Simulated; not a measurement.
## Zn2CdS3: balancing the decomposition

Computed with an electronic-structure code, DFT PBE, scalar-relativistic, plane waves, PAW. All cells share a 420 eV cutoff and Γ-centred k meshes spaced at most about 0.3 Å⁻¹ (2π included). No spin polarisation.

Energies over the elements count from the elements' standard structures at the same level, with no fitted energy shifts.

Temperature and zero-point effects are left out. The reference form of S is held partly by dispersion forces, which this level lacks.

A trial structure of Zn2CdS3 (reached from: Zn and Cd ordered on zinc blende sites; relaxed: space group P3m1 (No. 156), a = 3.951 Å, c = 9.775 Å) has a formation energy of -0.741 eV/atom. At its composition the lowest mixture among the elements and 10 reference phases computed alike (others may be missing) consists of these:

| phase | source | ΔE_f (eV/atom) |
| --- | --- | --- |
| CdS (P6_3mc) | COD | -0.660 |
| ZnS (F-43m) | COD | -0.822 |

Q: Write the balanced decomposition and find its energy per atom, per formula unit and per mole of formula units.

A: Balancing Zn, Cd and S gives Zn2CdS3 → CdS + 2 ZnS. The left side holds 6 atoms, and the products take 2/6 (CdS) and 4/6 (ZnS) of them. The mixture therefore lies at 2/6 × (-0.660) + 4/6 × (-0.822) = -0.768 eV/atom. The reaction energy is -0.768 − (-0.741) = -0.027 eV/atom. Times 6 atoms that is -0.162 eV per Zn2CdS3, and times 96.485 it is -16 kJ per mole of Zn2CdS3. Decomposition is downhill, so the trial structure is unstable against this mixture. A margin this small is within the errors of the functional.
